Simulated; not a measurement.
**How far is this InGa₃As₄ from the hull?**

All numbers below come from DFT PBE, scalar-relativistic, plane waves, PAW. Settings: cutoff 420 eV, Γ-centred meshes spaced at most about 0.3 Å⁻¹, and about 0.25 Å⁻¹ or finer for metals (2π included), Gaussian smearing. No spin polarisation.

Formation energies are uncorrected and refer to the elements' standard structures at the same level.

Temperature and zero-point effects are left out. For metals, differences of a few meV/atom aren't resolved. The reference form of As is held partly by dispersion forces, which this level lacks.

The competitors are the elements and 9 reference phases of this chemical system (from databases or known types, among them Ga3As, GaAs, In2GaAs3, In3As, In3Ga, InAs, InGa, InGa3), relaxed at the same level; other known phases may be missing.

The candidate was reached from: In and Ga ordered on zinc blende sites.

```cif
data_structure
_symmetry_space_group_name_H-M 'I-42m'
_symmetry_Int_Tables_number 121
_cell_length_a 5.8584
_cell_length_b 5.8584
_cell_length_c 11.6954
_cell_angle_alpha 90.000
_cell_angle_beta 90.000
_cell_angle_gamma 90.000
_cell_volume 401.40
loop_
_atom_site_label
_atom_site_type_symbol
_atom_site_symmetry_multiplicity
_atom_site_Wyckoff_symbol
_atom_site_fract_x
_atom_site_fract_y
_atom_site_fract_z
_atom_site_occupancy
In1 In 2 a 0.00000 0.00000 0.00000 1
Ga1 Ga 4 d 0.00000 0.50000 0.25000 1
Ga2 Ga 2 b 0.50000 0.50000 0.00000 1
As1 As 8 i 0.26224 0.26224 0.12974 1
```

Task: Into what would it decompose?

Result: Its formation energy is -0.315 eV/atom. The lowest competing mixture at this composition is this:

```json
{"phase": "GaAs", "space group": "F-43m (No. 216)", "source": "COD", "share of atoms": "0.7500", "ΔE_f (eV/atom)": "-0.352"}
{"phase": "InAs", "space group": "F-43m (No. 216)", "source": "Materials Project", "share of atoms": "0.2500", "ΔE_f (eV/atom)": "-0.244"}
```

The mixture lies at -0.325 eV/atom, and the candidate lies 10 meV/atom above it. The candidate matches no cell in the subsets of the Crystallography Open Database and the Materials Project at hand. That margin is within the range where metastable phases are often made. Whether it is a true minimum wasn't tested by phonons.
